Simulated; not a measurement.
Theory: DFT PBE, scalar-relativistic, plane waves, PAW. All cells share a 420 eV cutoff and Γ-centred k meshes spaced about 0.3 Å⁻¹ or finer (0.25 for metals, 2π included). No spin polarisation.

Temperature and zero-point effects are left out.

Two relaxed structures of GaSb3:

A.

```
CELL_PARAMETERS angstrom
-3.01957 3.01957 3.01957
3.01957 -3.01957 3.01957
3.01957 3.01957 -3.01957
ATOMIC_POSITIONS crystal
Ga 0.00000 0.00000 0.00000
Sb 0.00000 0.50000 0.50000
Sb 0.50000 0.00000 0.50000
Sb 0.50000 0.50000 0.00000
```

B.

```
CELL_PARAMETERS angstrom
-4.97408 4.97408 4.97408
4.97408 -4.97408 4.97408
4.97408 4.97408 -4.97408
ATOMIC_POSITIONS crystal
Ga 0.50000 0.00000 0.00000
Ga 0.00000 0.50000 0.00000
Ga 0.50000 0.50000 0.50000
Ga 0.00000 0.00000 0.50000
Sb 0.49701 0.14606 0.35095
Sb 0.20489 0.85394 0.35095
Sb 0.85394 0.35095 0.20489
Sb 0.64905 0.79512 0.14606
Sb 0.85394 0.64905 0.50299
Sb 0.50299 0.85394 0.64905
Sb 0.79512 0.14606 0.64905
Sb 0.35095 0.49701 0.14606
Sb 0.64905 0.50299 0.85394
Sb 0.14606 0.64905 0.79512
Sb 0.35095 0.20489 0.85394
Sb 0.14606 0.35095 0.49701
```

Problem. Which form is favoured at zero pressure, and by what margin per atom?

Solution. A is lower, by 48 meV/atom. A has space group Im-3m (No. 229), 27.5 Å³/atom and no gap on its mesh; B has space group Im-3 (No. 204), 30.8 Å³/atom and no gap. A holds Sb–Sb bonds in all directions (shortest 3.02 Å); B holds Sb–Sb units of three or more atoms (shortest 2.91 Å). The denser one is the lower, and pressure would at first widen the difference. Even the lower one lies +0.07 eV/atom against the reference forms of the elements (uncorrected), so neither is stable at this level. In A, around Ga lie 6 Sb at 3.02 Å; Sb has 2 Ga at 3.02 Å and 4 Sb at 3.02 Å. In B, Ga is surrounded by 6 Sb at 2.87 Å; around Sb lie 2 Ga at 2.87 Å and 2 Sb at 2.91–2.97 Å. Both come from trial cells of a structure search, whose lowest cell (P3m1, 31.0 Å³/atom) lies 89 meV/atom below the lower of the two.

These runs have no spin–orbit coupling, which can matter for Sb. With atoms moved at random, A ended within 5 meV/atom of its own energy, in a cell of lower symmetry. Other cells relaxed within their symmetry can be saddle points. Some candidate types were left out of the draw beforehand, so a known form may be missing.

Cost: 3 of the runs behind this (PBE cell relaxation; inputs of 4 to 16 atoms) needed 14 s to 3.3 min of wall time each, on one thread of Intel Xeon 6975P-C (Granite Rapids). Launch command: `dft run input.yaml --threads 1 --pin off --max-ram 2560MiB --backend cpu --events-out ev --progress --plain --runs-dir out`. The hosts were shared with other jobs. The program was a development build.
